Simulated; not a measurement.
**GeSe: computed DOS**

```cif
data_structure
_symmetry_space_group_name_H-M 'P6_3mc'
_symmetry_Int_Tables_number 186
_cell_length_a 4.7903
_cell_length_b 4.7903
_cell_length_c 5.8659
_cell_angle_alpha 90.000
_cell_angle_beta 90.000
_cell_angle_gamma 120.000
_cell_volume 116.57
loop_
_atom_site_label
_atom_site_type_symbol
_atom_site_symmetry_multiplicity
_atom_site_Wyckoff_symbol
_atom_site_fract_x
_atom_site_fract_y
_atom_site_fract_z
_atom_site_occupancy
Ge1 Ge 2 b 0.33333 0.66667 0.96602 1
Se1 Se 2 b 0.33333 0.66667 0.40998 1
```

The runs use the primitive cell with vectors (4.790, 0.000, 0.000), (-2.395, 4.149, 0.000), (0.000, 0.000, 5.866) Å, to which the k mesh refers.

The structure is hexagonal, space group P6_3mc (No. 186). Conventional cell: a = 4.790 Å, b = 4.790 Å, c = 5.866 Å, α = 90.00°, β = 90.00°, γ = 120.00°. Around Ge (site symmetry 3m) lie 4 Se at 2.60 to 2.79 Å. Se (site symmetry 3m) has 4 Ge at 2.60 to 2.79 Å as nearest neighbours.

The structure comes from a relaxation in the same program, started in the wurtzite type, and has space group P6_3mc. Whether it is a known phase or the ground state wasn't checked.

Computed with an electronic-structure code, DFT, PBE, all-electron LAPW, scalar-relativistic.

Sampling and basis: a Γ-centred 11×11×6 k mesh, Fermi–Dirac smearing of 0.05 eV, basis error target 0.5 meV/atom, no spin polarisation.

(1) Which of the resolved shells contributes most in the top eV of the valence band?

(2) Tabulate the density of states.

## Answers

(1) Se 4p, with 59 % of all states there; Ge 4s follows with 19 %.

(2) States per eV and cell, averaged over 0.4 eV, from -5.8 to 3.6 eV, with energies (bin centres) from the valence-band top; empty bins are left out. The partial columns, the largest 3 alone, are projections on Löwdin-orthogonalised atomic shells (those that the program's projection atoms carry: the occupied ones and, for some elements, an empty d or f shell; other empty shells have no column), summed over atoms of an element. Weights on diffuse s and p shells depend on that basis and aren't pure angular character.
```json
{"E (eV)": "-5.7", "total": "0.03", "Se 4p": "0.00", "Ge 4p": "0.00", "Ge 4s": "0.02"}
{"E (eV)": "-4.9", "total": "0.61", "Se 4p": "0.34", "Ge 4p": "0.25", "Ge 4s": "0.01"}
{"E (eV)": "-4.5", "total": "2.34", "Se 4p": "1.35", "Ge 4p": "0.92", "Ge 4s": "0.04"}
{"E (eV)": "-4.1", "total": "2.91", "Se 4p": "1.77", "Ge 4p": "1.08", "Ge 4s": "0.03"}
{"E (eV)": "-3.7", "total": "3.12", "Se 4p": "2.00", "Ge 4p": "1.06", "Ge 4s": "0.03"}
{"E (eV)": "-3.3", "total": "2.59", "Se 4p": "1.72", "Ge 4p": "0.80", "Ge 4s": "0.04"}
{"E (eV)": "-2.9", "total": "3.88", "Se 4p": "2.70", "Ge 4p": "1.05", "Ge 4s": "0.07"}
{"E (eV)": "-2.5", "total": "3.86", "Se 4p": "2.88", "Ge 4p": "0.84", "Ge 4s": "0.08"}
{"E (eV)": "-2.1", "total": "2.46", "Se 4p": "1.67", "Ge 4p": "0.54", "Ge 4s": "0.18"}
{"E (eV)": "-1.7", "total": "1.36", "Se 4p": "0.72", "Ge 4p": "0.37", "Ge 4s": "0.23"}
{"E (eV)": "-1.3", "total": "1.88", "Se 4p": "1.05", "Ge 4p": "0.43", "Ge 4s": "0.33"}
{"E (eV)": "-0.9", "total": "2.69", "Se 4p": "1.48", "Ge 4p": "0.59", "Ge 4s": "0.49"}
{"E (eV)": "-0.5", "total": "1.63", "Se 4p": "0.99", "Ge 4p": "0.26", "Ge 4s": "0.31"}
{"E (eV)": "-0.1", "total": "0.66", "Se 4p": "0.45", "Ge 4p": "0.05", "Ge 4s": "0.14"}
{"E (eV)": "0.7", "total": "0.03", "Se 4p": "0.00", "Ge 4p": "0.03", "Ge 4s": "0.00"}
{"E (eV)": "1.1", "total": "2.28", "Se 4p": "0.29", "Ge 4p": "1.68", "Ge 4s": "0.06"}
{"E (eV)": "1.5", "total": "3.25", "Se 4p": "0.49", "Ge 4p": "2.27", "Ge 4s": "0.08"}
{"E (eV)": "1.9", "total": "2.91", "Se 4p": "0.52", "Ge 4p": "2.02", "Ge 4s": "0.06"}
{"E (eV)": "2.3", "total": "3.88", "Se 4p": "0.89", "Ge 4p": "2.57", "Ge 4s": "0.06"}
{"E (eV)": "2.7", "total": "3.91", "Se 4p": "1.01", "Ge 4p": "2.41", "Ge 4s": "0.05"}
{"E (eV)": "3.1", "total": "2.76", "Se 4p": "0.78", "Ge 4p": "1.64", "Ge 4s": "0.04"}
{"E (eV)": "3.5", "total": "2.57", "Se 4p": "0.78", "Ge 4p": "1.55", "Ge 4s": "0.04"}
```

Run time: the run behind this (4 atoms in its input) took 3.4 min on one thread (processor not recorded). The program was a development build.
